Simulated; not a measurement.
A crystal relaxed with r2SCAN has space group P-4m2 (No. 115) and a = 3.547 Å, c = 5.034 Å.

```
atom  site       x       y       z
  As    1a  0.0000  0.0000  0.0000
   B    2g  0.0000  0.5000  0.7699
  Xx    1c  0.5000  0.5000  0.5000
```

With r2SCAN the valence top lies at Γ and the conduction bottom at Γ–Z (0.38 of the way from Γ), 0.95 eV higher; the smallest vertical gap, at Γ, is 1.01 eV. With HSE06 the valence top lies at Γ and the conduction bottom at Γ–Z (0.38 of the way from Γ), 1.39 eV higher; the smallest vertical gap, at Γ, is 1.45 eV. With PBE the valence top lies at Γ and the conduction bottom at Γ–Z (0.40 of the way from Γ), 0.82 eV higher; the smallest vertical gap, at Γ, is 0.90 eV. Meshes: r2SCAN 8×8×6, HSE06 6×6×4, PBE 8×8×6. r2SCAN's ε∞ is 10.3 along x and y, 10.4 along z.

Q: Which element is Xx?
A. Nb
B. P
C. Bi
D. Sb

A: D. Xx is Sb: B₂SbAs as one 4-atom ordering (P-4m2) on the zincblende lattice. As has 4 B at 2.12 Å; B has 2 As at 2.12 Å and 2 Sb at 2.23 Å; Sb has 4 B at 2.23 Å.

The cell comes from a prototype generator: it can be a known phase or a hypothetical one. Spin polarisation is off.

Spin-orbit coupling is left out, which matters wherever the heavy atoms make up the band edges.

Where an edge lies off the special points, it is a point of the mesh or the k point where a search put PBE's edge or least direct gap, reused for the other functionals, whose own edges may lie a little apart.

The meshes of the hybrids are coarse, so their gaps aren't converged to the digits shown.

Timing: 7 timed runs behind this (inputs of 4 atoms) needed 8.2 s to 3 min of wall time each (median 24 s), on 2 threads (processor not recorded). Among them: PBE band structure, 8.2 s; r2SCAN single point, 12 s; PBE relaxation, 16 s; r2SCAN relaxation, 24 s; HSE06 single point, 2 min. Launch command: `dft run input.yaml --threads 2 --pin off --max-ram 2211MiB --backend cpu --events-out ev --progress --plain --runs-dir out`. Each time covers all that its run computed. The program was a development build.
